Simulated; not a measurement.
Relaxing Cd3W

Level of theory: DFT PBE, scalar-relativistic, plane waves, PAW. Cutoff 420 eV, Γ-centred k mesh, Gaussian smearing, no spin polarisation in the final step.

The start puts Cd3W on the BiF3 (D0_3) structure type (Fm-3m, No. 225), with W in place of Bi, Cd in place of F, at a guessed volume.

```yaml
crystal:
  lattice:
    - [0.00000, 3.68483, 3.68483]
    - [3.68483, 0.00000, 3.68483]
    - [3.68483, 3.68483, 0.00000]
  atoms:
    - { symbol: Cd, position: [0.50000, 0.50000, 0.50000] }
    - { symbol: Cd, position: [0.25000, 0.25000, 0.25000] }
    - { symbol: Cd, position: [0.75000, 0.75000, 0.75000] }
    - { symbol: W, position: [0.00000, 0.00000, 0.00000] }
```

Cell and atoms relax at zero pressure; the relaxation can't lower the symmetry of the start. After a coarse first stage the cell is made exact in the group found at 0.06 Å.

Energies over the elements count from the elements' standard structures at the same level, with no empirical corrections.

Problem. What does it relax into?

Solution. It keeps Fm-3m (No. 225). The result has the BiF3 (D0_3) structure. Conventional cell: a = 6.805 Å. Cd on Wyckoff site b (1 atom of the primitive cell) has 8 Cd at 2.95 Å and 6 W at 3.40 Å; Cd on Wyckoff site c (2 atoms of the primitive cell) is coordinated by 4 Cd at 2.95 Å, 4 W at 2.95 Å and 6 Cd at 3.40 Å; W has 8 Cd at 2.95 Å and 6 Cd at 3.40 Å.

```
Cd W
1.0
     0.00000    3.40240    3.40240
     3.40240    0.00000    3.40240
     3.40240    3.40240    0.00000
Cd W
3 1
Direct
  0.50000 0.50000 0.50000
  0.25000 0.25000 0.25000
  0.75000 0.75000 0.75000
  0.00000 0.00000 0.00000
```

Problem. What are its volume, energy, density and gap?

Solution. The volume per atom is 19.69 Å³. The density is 10.98 g/cm³, the energy over the elements is 0.88 eV/atom and the gap on the 12×12×12 mesh is 0 eV (a metal).

The final run used a 12×12×12 mesh on its 4-atom cell and 0.10 eV smearing. For metals, differences of a few meV/atom aren't resolved. Spin–orbit coupling is left out. A structure relaxed within its symmetry needn't be a true minimum. The steps took roughly 80 core-seconds in all.

Cost: 3 runs of about 1.3 core-minutes in all, on Arm Neoverse V1 (shared hosts).